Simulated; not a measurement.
These are results of DFT PBE, scalar-relativistic, plane waves, PAW, not measurements. The screen uses 420 eV, coarse Γ-centred meshes (up to 0.6 Å⁻¹ on the start cell), Gaussian smearing of 0.2 eV, tolerances of 0.08 eV/Å and 0.8 GPa and 16 steps at most, with the symmetry of each start kept. No spin polarisation. Energies are free energies per atom, good to about 0.1 eV/atom between metallic cells, end volumes are rough, and groups of ends are read at 0.1 Å.

Two trial cells of SnBi₄Te, not yet relaxed:

A.

```
CELL_PARAMETERS angstrom
4.42000 0.00000 0.00000
-2.21000 3.82783 0.00000
0.00000 0.00000 11.20000
ATOMIC_POSITIONS crystal
Sn 0.33333 0.66667 0.43300
Bi 0.00000 0.00000 0.76600
Bi 0.33333 0.66667 0.90100
Bi 0.66667 0.33333 0.09900
Bi 0.00000 0.00000 0.23400
Te 0.66667 0.33333 0.56700
```

B.

```
CELL_PARAMETERS angstrom
0.00000 4.50543 4.50543
4.50543 0.00000 4.50543
4.50543 4.50543 0.00000
ATOMIC_POSITIONS crystal
Sn 0.00000 0.00000 0.00000
Bi 0.87509 0.37497 0.37497
Bi 0.37497 0.37497 0.37497
Bi 0.37497 0.87509 0.37497
Bi 0.37497 0.37497 0.87509
Te 0.75000 0.75000 0.75000
```

Task: Which is lower as given, and which after relaxing?

Result: As given, A is lower by 0.38 eV/atom. Relaxed, A is lower by 0.42 eV/atom, so the order holds. A goes from P3m1 at 31.6 Å³/atom to P3m1 at 35.6 Å³/atom and gains 0.08 eV/atom. B goes from F-43m at 30.5 Å³/atom to F-43m at 33.6 Å³/atom and gains 0.04 eV/atom. The closest pair in A goes from Sn–Te at 2.96 Å to Sn–Te at 3.02 Å. The closest pair in B goes from Bi–Bi at 3.19 Å to Bi–Bi at 3.23 Å. At the end: counting Bi or Sn atoms around Te (for each partner element, those within 1.25 times its shortest distance or 1.15 times the sum of covalent radii, where it is the nearest in units of that sum or under 1.3; a plus sign parts groups by distance over the sum of covalent radii; the shortest distance is added where it exceeds 1.18 times the sum of covalent radii), A has Te 3+3 and B has Te 12 from 3.9 Å.

These runs have no spin–orbit coupling, which can matter for Bi and Te.

Of two of the runs behind this (PBE cell relaxation; inputs of 6 atoms), the shorter took 27 s of wall time and the longer 54 s, on one thread of Intel Xeon Platinum 8259CL (Skylake/Cascade Lake). Launch command: `dft run input.yaml --threads 1 --pin off --max-ram 2560MiB --backend cpu --events-out ev --progress --plain --runs-dir out`. The hosts were shared with other jobs. The program was a development build.
